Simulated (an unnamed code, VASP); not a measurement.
**Cs in VASP and in the unnamed code**

```xyz
3
Lattice="7.2648 0.0000 0.0000 -3.6324 6.2915 0.0000 0.0000 0.0000 8.2421" Properties=species:S:1:pos:R:3 pbc="T T T"
Cs    1.6375    0.0000    2.7474
Cs   -0.8187    1.4181    5.4948
Cs    2.8136    4.8734    0.0000
```

Alike in both runs: task relaxation of cell and atoms; functional PBEsol; k mesh 3 × 3 × 2; occupations gaussian, width 0.1 eV; no spin polarisation.

|  | VASP | unnamed code |
| --- | --- | --- |
| version | VASP 6.6.1 | unnamed code |
| potentials or method | VASP PAW PBE potentials, release 64 (Cs_sv) | scalar-relativistic, plane waves, PAW |
| plane-wave cutoff (eV) | 600 | 420 |
| valence electrons in the cell | 27 | 27 |

```csv
,VASP,unnamed code,unnamed code less VASP
"gap on the k mesh at the Fermi level, each at its own relaxed structure (eV)",none,none,-
relaxed volume (Å³/atom),101.95,115.66,+13.714
relaxed cell length with the largest relative difference (Å),12.809,7.860,-4.9491
energy change over the relaxation (meV/atom),-309,-200,+108.6
```

A gap of «none» marks a metal or a gap that the smearing closes. One of these differences is far larger than is usual between the two programs; its cause wasn't traced.

Caveats: the k mesh is coarse (spacing up to 0.38 Å⁻¹), so the values aren't converged; the volume moved by over 15 % (VASP); the PAW data sets were made with another functional, which shifts forces and pressure a little (VASP). The runs have no spin-orbit coupling, so splittings on Cs are missing.
